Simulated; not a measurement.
Ga: pressure and energy above lowest point against volume per atom

All results are calculated (development build). Equation of state of a cubic crystal from periodic Kohn-Sham density functional theory without spin; pressure of the converged LAPW basis.

Cell of the first row (space group Fd-3m, No. 227):
```
CELL_PARAMETERS angstrom
0.00000 2.86010 2.86010
2.86010 0.00000 2.86010
2.86010 2.86010 0.00000
ATOMIC_POSITIONS crystal
Ga 0.00000 0.00000 0.00000
Ga 0.25000 0.25000 0.25000
```

Settings of every row: formula Ga; structure type diamond; functional r2SCAN; spin treatment none; k mesh 10x10x10; occupation method fermi-dirac; occupation width 0.1 eV; datasets all-electron LAPW; dirac inner shells no; nucleus point.

Limits: a cubic model structure, not a phase known at ambient conditions.

| row | volume per atom (Å³) | pressure (GPa) | energy above lowest point (meV/atom) |
| --- | --- | --- | --- |
| 1 | 23.396 | 1.361 | 2.81 |
| 2 | 24.16 | -0.133 | 0 |
| 3 | 24.922 | ? | ? |
| 4 | 25.685 | -2.44 | 12.9 |
| 5 | 26.448 | -3.311 | 26.67 |

Question: what pressure and energy above lowest point should row 3 give?

Worked fit of pressure. Take u = (V_r/V)^(2/3) − 1 with V_r = 24.922 Å³ an atom, which is twice the finite (Eulerian) strain; such expansions in the strain, on which the Birch-Murnaghan equation of state is built, carry the rest volume and the bulk modulus. The shown rows have u = 0.04302, 0.02092, -0.0199, -0.03885. Least squares give pressure = −1.3887 + 56.332 × u + 176.35 × u² GPa; a straight line predicts inner rows, each left out in turn, worse (root mean square 0.17 against 0.00024 GPa). All shown rows lie on it to the printed digit. The pressure vanishes at u = 0.0230, or V = 24.09 Å³ an atom, and there the bulk modulus at fixed shape and fractions is B = −V dP/dV = (2/3)(1 + u) dP/du = 43.9 GPa. The withheld row has u = 0, so the fit gives −1.3887 + 56.332 × (0) + 176.35 × (0)² = -1.389 GPa.

The calculation gave -1.388 GPa. The fit lies 0.001 GPa (0.021 % of the column's range) below it, one unit of the last digit.

Worked fit of energy above lowest point. Take u = (V_r/V)^(2/3) − 1 with V_r = 24.922 Å³ an atom, which is twice the finite (Eulerian) strain; such expansions in the strain, on which the Birch-Murnaghan equation of state is built, carry the rest volume and the bulk modulus. The shown rows have u = 0.04302, 0.02092, -0.0199, -0.03885. Least squares give energy above lowest point = 3.708 − 321.02 × u + 6966.5 × u² meV/atom; a straight line predicts inner rows, each left out in turn, worse (root mean square 6.8 against 0.11 meV/atom). The rows lie off it by 0.02, -0.04, 0.04, -0.02. Its lowest point lies at u = 0.0230, or V = 24.08 Å³ an atom, and the curvature there gives the bulk modulus at fixed shape and fractions, B = (4/9)(1 + u)² E″(u)/V = 43.1 GPa. The withheld row has u = 0, so the fit gives 3.708 − 321.02 × (0) + 6966.5 × (0)² = 3.71 meV/atom.

The calculation gave 3.71 meV/atom. The fit meets it to the printed digit.
